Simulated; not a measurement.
Relaxed sheet of W$_{2}$NCl$_{2}$ (a trial structure of the M2XT2 fcc type), cell area A = 7.399 Å²:

```yaml
crystal:
  lattice:
    - [2.92301, 0.00000, 0.00000]
    - [-1.46151, 2.53140, 0.00000]
    - [0.00000, 0.00000, 35.85688]
  periodic: [true, true, false]
  atoms:
    - { symbol: W, position: [0.33333, 0.66667, 0.51404] }
    - { symbol: W, position: [0.66667, 0.33333, 0.43417] }
    - { symbol: N, position: [0.00000, 0.00000, 0.47411] }
    - { symbol: Cl, position: [0.66667, 0.33333, 0.56608] }
    - { symbol: Cl, position: [0.33333, 0.66667, 0.38213] }
```

Method: DFT PBE+D3(BJ), scalar-relativistic, plane waves, PAW. Cutoff 420 eV; k points 15×15×1 on the computed 5-atom cell (Γ-centred); Gaussian smearing, width 0.10 eV; no spin polarisation. The sheet is isolated along c (Coulomb cut-off).

Under strain along x with y held, atoms relaxed, stress positive in compression; ΔE is the free energy at this smearing, of which the stress is the derivative:

| strain (%) | σxx (N/m) | σyy (N/m) | ΔE (meV/cell) | thickness (Å) |
| --- | --- | --- | --- | --- |
| -2 | 6.630 | 2.683 | 29.13 | 6.636 |
| +2 | -5.265 | -2.405 | 24.79 | 6.554 |

Question: Which in-plane elastic constants follow from the stresses?

Answer: Central differences over Δε = 0.04 give C11 = 297.4 N/m from the stress along the strain and C12 = 127.2 N/m from the stress across it. The sheet is hexagonal, so C22 = C11: Poisson's ratio is C12/C11 = 0.43, Young's modulus (C11² − C12²)/C11 = 243 N/m and the shear modulus (C11 − C12)/2 = 85.1 N/m.

Question: Do the energies agree?

Answer: The second difference [ΔE(−ε) + ΔE(+ε)]/(A·ε²) = (29.13 + 24.79) meV/(7.399 Å² × 0.0004) × 16.02 N/m per eV/Å² = 291.9 N/m should equal C11 = 297.4 N/m; they differ by 1.9 %, so the two routes agree. The stress in compression and in tension differ in size because of the third-order constants.

Question: The unstrained thickness between the outer atoms is 6.596 Å. How does it respond?

Answer: d ln t/dε = (6.554 − 6.636)/(6.596 × 0.04) = -0.31: the sheet thins as it is stretched, as its bonds turn towards the plane.

Spin polarisation was left out, and a magnetic state may lie lower.

Wall time of the runs with 5 atoms in the input, where recorded: PBE+D3(BJ) cell relaxation, 2.7 min; PBE+D3(BJ) relaxation (3 runs), 2.7 to 3.5 min each. They ran on one thread (processor not recorded). This isn't a like-for-like benchmark. The program was a development build.
